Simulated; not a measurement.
Level of theory: DFT PBE, scalar-relativistic, plane waves, PAW. All cells share a 420 eV cutoff and Γ-centred k meshes spaced at most about 0.3 Å⁻¹ (about 0.25 or finer for metals, 2π included). No spin polarisation in the final relaxations.

All energies are static (0 K, no zero-point motion).

Two forms of Yb4Mg were relaxed alike.

A. Space group Pm-3m (No. 221), cubic, a = 5.954 Å. Around Yb on a site of symmetry 4/mmm lie 2 Mg at 2.98 Å and 12 Yb at 4.21 Å; Yb on a site of symmetry m-3m is surrounded by 12 Yb at 4.21 Å; around Mg lie 6 Yb at 2.98 Å.

B. Space group F-43m (No. 216), cubic, a = 9.716 Å. Yb has 6 Yb at 3.41–3.46 Å and 3 Mg at 4.03 Å; Mg is surrounded by 12 Yb at 4.03 Å.

Task: Which would you expect to be lower, and how large is the difference?

Result: A is lower, by 177 meV/atom. A has space group Pm-3m (No. 221), 42.2 Å³/atom and no gap on its mesh; B has space group F-43m (No. 216), 45.9 Å³/atom and no gap. Counting all near atoms (those within 1.25 times the shortest distance at each site; a plus sign parts nearer from farther groups; a slash parts the counts of unlike sites), A has Yb 2/12+8, Mg 6 and B has Yb 6+3, Mg 12. The denser one is the lower, and pressure would at first widen the difference. Even the lower one lies +0.39 eV/atom against the reference forms of the elements (uncorrected), so neither is stable at this level. Both come from invented guesses. A third cell relaxed alike, in I4/mmm, lies 94 meV/atom below the lower of the two.

A magnetic state wasn't ruled out in cells without spin, among them Pm-3m. The 4f shell of Yb is treated without a Hubbard U. Trial moments died out on the coarse mesh in F-43m; another magnetic start might hold. Cells relaxed within their symmetry can be saddle points.

Wall-clock times with 5 atoms in the input, where recorded: PBE single point (2 runs), 8.7 to 44 s each; PBE cell relaxation (3 runs), 77 s to 5.9 min each. They ran on one thread of Arm Neoverse V2. Launch command: `dft run input.yaml --threads 1 --pin off --max-ram 2560MiB --backend cpu --events-out ev --progress --plain --runs-dir out`. This isn't a like-for-like benchmark. The hosts were shared, and the program was a development build.
